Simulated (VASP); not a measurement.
# In: relaxation of the cell

In, Im-3m (no. 229), 1 atom in the cell. PBE; PAW potentials In_d_GW (PBE set).

What the run is for: choice of potentials; Relaxation passes: 2.

## Input

INCAR.step1:
```
SYSTEM = In
GGA = PE ; ISMEAR = 1
SIGMA = 0.1 ; LWAVE = .FALSE.
LCHARG = .FALSE. ; NSW = 60
PREC = Accurate ; LASPH = .TRUE.
LREAL = .FALSE. ; ALGO = Normal
EDIFF = 1E-7 ; NELM = 120
GGA_COMPAT = .FALSE. ; IBRION = 2
ISIF = 3 ; EDIFFG = -0.005
NELMIN = 4 ; ENCUT = 500
```

INCAR.step3, as INCAR.step1 but for:
```
- NSW = 60
- IBRION = 2
- ISIF = 3
- EDIFFG = -0.005
- NELMIN = 4
+ ISIF = 2
```

KPOINTS:
```
k-points
0
Gamma
  12 12 12
```

POSCAR.step1:
```
In
1.0
   -1.8825252400      1.8825252400      1.8825252400
    1.8825252400     -1.8825252400      1.8825252400
    1.8825252400      1.8825252400     -1.8825252400
In
1
Direct
    0.0000000000      0.0000000000      0.0000000000
```

Commands (each step's output is kept before the next begins):
```
cat potpaw_PBE.64/In_d_GW/POTCAR > POTCAR
cp INCAR.step1 INCAR
cp POSCAR.step1 POSCAR
mpirun -np 1 vasp_std > vasp.out
cp CONTCAR POSCAR
mpirun -np 1 vasp_std > vasp.out
cp CONTCAR POSCAR
cp INCAR.step3 INCAR
mpirun -np 1 vasp_std > vasp.out
```

## Result

- Volume (A^3): 27.689
- Pressure left (GPa): 0.03
- Ionic steps: 4
- SCF steps in all: 53

Ionic steps, the passes one after another, each with its plane waves set up anew:

| Step | Energy (eV) | Volume (A^3/atom) | Pressure (GPa) | SCF steps |
|---|---|---|---|---|
| 1 | -2.54731 | 26.6859 | 1.45 | 12 |
| 2 | -2.55162 | 27.6277 | 0.08 | 10 |
| 3 | -2.55163 | 27.6892 | -0.00 | 7 |
| 4 | -2.55191 | 27.6892 | 0.03 | 12 |

The volume after each pass is 27.6892, 27.6892 A^3/atom.

VASP 6.6.1 took 40 s on 1 core (Intel Xeon 6975P-C (Granite Rapids)), a shared host.
